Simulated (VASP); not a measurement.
# CoSi6 in VASP: settings compared, part 2 of 2

VASP 6.6.1.

**3. Relaxation of the atoms, PBE**

File INCAR:

```
SYSTEM = CoSi6
PREC = Accurate ; ENCUT = 520
EDIFF = 1E-6 ; ISMEAR = 1
SIGMA = 0.1 ; LREAL = .FALSE.
LASPH = .TRUE. ; NELM = 100
ALGO = Normal ; ISIF = 2
LWAVE = .FALSE. ; LCHARG = .FALSE.
GGA = PE ; IBRION = 2
NSW = 60 ; EDIFFG = -0.005
```

File KPOINTS:

```
regular mesh
0
G
  13 13 1
  0 0 0
```

File POSCAR:

```
CoSi6
1.0
    3.8402969286      0.0000000000      0.0000000000
   -1.9201484643      3.3257946983      0.0000000000
    0.0000000000      0.0000000000     20.8040000000
Si Co
6 1
Direct
    0.3333333333      0.6666666667      0.3124399154
    0.6666666667      0.3333333333      0.3499327052
    0.6666666667      0.3333333333      0.4628917516
    0.3333333333      0.6666666667      0.5371082484
    0.3333333333      0.6666666667      0.6500672948
    0.6666666667      0.3333333333      0.6875600846
    0.0000000000      0.0000000000      0.5000000000
```

Potentials or basis: VASP PAW PBE potentials, release 64 (Si, Co).

On the command line:

```
> cat potpaw_PBE.64/Si/POTCAR potpaw_PBE.64/Co/POTCAR > POTCAR
> mpirun -np 1 vasp_std > vasp.out
```

OUTCAR:

```text
SYSTEM = CoSi6
   PREC = Accurate
   ENCUT = 520
   EDIFF = 1E-6
   ISMEAR = 1
   LREAL = .FALSE.
   LASPH = .TRUE.
   NELM = 100
   ISIF = 2
   GGA = PE
   IBRION = 2
   NSW = 60
   EDIFFG = -0.005

 ion  position               nearest neighbor table
   1  0.333  0.667  0.312-   2 2.35   2 2.35   2 2.35
   2  0.667  0.333  0.350-   3 2.35   1 2.35   1 2.35   1 2.35
   3  0.667  0.333  0.463-   7 2.35   7 2.35   7 2.35   2 2.35   4 2.70   4 2.70   4 2.70
   4  0.333  0.667  0.537-   7 2.35   7 2.35   7 2.35   5 2.35   3 2.70   3 2.70   3 2.70
   5  0.333  0.667  0.650-   4 2.35   6 2.35   6 2.35   6 2.35
   6  0.667  0.333  0.688-   5 2.35   5 2.35   5 2.35
   7  0.000  0.000  0.500-   3 2.35   4 2.35   3 2.35   4 2.35   3 2.35   4 2.35

  LATTYP: Found a hexagonal cell.
 ALAT       =     3.8402969286
 C/A-ratio  =     5.4172894406

  Lattice vectors:

 A1 = (   3.8402969286,   0.0000000000,   0.0000000000)
 A2 = (  -1.9201484643,   3.3257946983,   0.0000000000)
 A3 = (   0.0000000000,   0.0000000000,  20.8040000000)

Analysis of symmetry for initial positions (statically):
=====================================================================
 Subroutine PRICEL returns:
 Original cell was already a primitive cell.

 Routine SETGRP: Setting up the symmetry group for a
 hexagonal supercell.

 Subroutine GETGRP returns: Found 12 space group operations
[... 179 lines left out ...]
  Direction    XX          YY          ZZ          XY          YZ          ZX
  --------------------------------------------------------------------------------------
  -------------------------------------------------------------------------------------
  Total       -2.9561071     -2.9561071      0.5439891      0.0000000      0.0000000      0.0000000
  in kB      -17.8247589    -17.8247589      3.2801500      0.0000000      0.0000000      0.0000000
  external PRESSURE =     -10.7897893 kB  Pullay stress =       0.0000000 kB
[... 104 lines left out ...]
  FREE ENERGIE OF THE ION-ELECTRON SYSTEM (eV)
  ---------------------------------------------------
  free  energy   TOTEN  =       -37.4641162122 eV

  energy  without entropy=      -37.4620326909  energy(sigma->0) =      -37.46342171

[... ionic steps 4 to 10 ...]

--------------------------------------- Ionic step       11  -------------------------------------------

 number of electron      32.9999998 magnetization

------------------------ aborting loop because EDIFF is reached ----------------------------------------
[... 77 lines left out ...]
--------------------------------------- Ionic step       13  -------------------------------------------

 number of electron      32.9999998 magnetization

 Free energy of the ion-electron system (eV)
  ---------------------------------------------------
  ext. energy  EPLUGINS =         0.00000000
  ---------------------------------------------------
  free energy    TOTEN  =       -37.48226866 eV

  energy without entropy =      -37.48136166  energy(sigma->0) =      -37.48196632

 E-fermi :   0.5610     XC(G=0):  -5.4364

 val. band max:        0.5419539292   @ k =   0.3077   0.3077   0.0000
 cond. band min:       0.5681967348   @ k =   0.3077   0.3077   0.0000
 fundamental gap:      0.0262428056
 Fermi energy:         0.5609742464

 k-point     1 :       0.0000    0.0000    0.0000
  band No.  band energies     occupation
      1     -11.1864      2.00000
      2     -10.3805      2.00000
      3      -9.8866      2.00000
      4      -5.6800      2.00000
      5      -3.6871      2.00000
      6      -3.1207      2.00000
[... 506 lines left out ...]
  FREE ENERGIE OF THE ION-ELECTRON SYSTEM (eV)
  ---------------------------------------------------
  free  energy   TOTEN  =       -37.4822686570 eV

  energy  without entropy=      -37.4813616590  energy(sigma->0) =      -37.48196632

 reached required accuracy - stopping structural energy minimisation
```

OSZICAR:

```text
N       E                     dE             d eps       ncg     rms          rms(c)
DAV:   1     0.178783050077E+03    0.17878E+03   -0.11645E+04   840   0.128E+03
DAV:   2    -0.224529729999E+02   -0.20124E+03   -0.19391E+03  1008   0.261E+02
DAV:   3    -0.382984566096E+02   -0.15845E+02   -0.15273E+02  1016   0.793E+01
[... 136 lines left out ...]
  12 F= -.37482253E+02 E0= -.37481954E+02  d E =-.581766E-03
       N       E                     dE             d eps       ncg     rms          rms(c)
DAV:   1    -0.374822647605E+02   -0.12159E-04   -0.92790E-04   840   0.166E-01    0.127E-02
DAV:   2    -0.374822991646E+02   -0.34404E-04   -0.18851E-04  1292   0.203E-01    0.583E-02
DAV:   3    -0.374822682922E+02    0.30872E-04   -0.10001E-04  1320   0.155E-01    0.638E-03
DAV:   4    -0.374822686570E+02   -0.36475E-06   -0.51636E-06   848   0.147E-02
  13 F= -.37482269E+02 E0= -.37481966E+02  d E =-.597384E-03
```

CONTCAR:

```text
CoSi6
   1.00000000000000
     3.8402969285999999    0.0000000000000000    0.0000000000000000
    -1.9201484643000000    3.3257946983000002    0.0000000000000000
     0.0000000000000000    0.0000000000000000   20.8039999999999985
  Si              Co
     6     1
Direct
     0.3333333332999970    0.6666666667000030    0.3176902113083485
     0.6666666667000030    0.3333333332999970    0.3502407585578937
     0.6666666667000030    0.3333333332999970    0.4696665713601774
     0.3333333332999970    0.6666666667000030    0.5303334286398226
     0.3333333332999970    0.6666666667000030    0.6497592414421065
     0.6666666667000030    0.3333333332999970    0.6823097886916516
     0.0000000000000000    0.0000000000000000    0.5000000000000000

  0.00000000E+00  0.00000000E+00  0.00000000E+00
  0.00000000E+00  0.00000000E+00  0.00000000E+00
  0.00000000E+00  0.00000000E+00  0.00000000E+00
  0.00000000E+00  0.00000000E+00  0.00000000E+00
  0.00000000E+00  0.00000000E+00  0.00000000E+00
  0.00000000E+00  0.00000000E+00  0.00000000E+00
  0.00000000E+00  0.00000000E+00  0.00000000E+00
```

Run time: 10 min. Hardware: 1 thread of AMD EPYC 9R45 (Zen 5), shared host; peak memory 0.43 GiB.

What came out:

| Item | Value |
| --- | --- |
| Free energy | -37.4823 eV |
| Energy gained by relaxing | 33.9 meV/atom |
| Ionic steps | 13 |
| Band gap on the k mesh | none (metal or under the smearing width) |

The path:
| step | energy change (eV) | largest force (eV/Å) | pressure (GPa) |
| --- | --- | --- | --- |
| 1 | 0.0000 | 1.4055 | -1.08 |
| 2 | -0.1918 | 0.5072 | -0.91 |
| 3 | -0.2190 | 0.1268 | -0.69 |
| 4 | -0.2191 | 0.1415 | -0.70 |
| 5 | -0.2219 | 0.1213 | -0.70 |
| 6 | -0.2273 | 0.1065 | -0.57 |
| 7 | -0.2229 | 0.2404 | -0.38 |
| 8 | -0.2282 | 0.1340 | -0.54 |
| 9 | -0.2311 | 0.1148 | -0.47 |
| 10 | -0.2362 | 0.0580 | -0.30 |
| 11 | -0.2365 | 0.0501 | -0.23 |
| 12 | -0.2371 | 0.0080 | -0.20 |
| 13 | -0.2371 | 0.0018 | -0.17 |

Final structure:
```
CELL_PARAMETERS angstrom
3.84030 0.00000 0.00000
-1.92015 3.32579 0.00000
0.00000 0.00000 20.80400
ATOMIC_POSITIONS crystal
Si 0.33333 0.66667 0.31769
Si 0.66667 0.33333 0.35024
Si 0.66667 0.33333 0.46967
Si 0.33333 0.66667 0.53033
Si 0.33333 0.66667 0.64976
Si 0.66667 0.33333 0.68231
Co 0.00000 0.00000 0.50000
```

Spin polarisation is off, so any magnetic state and its effect on volume and gap are missing.
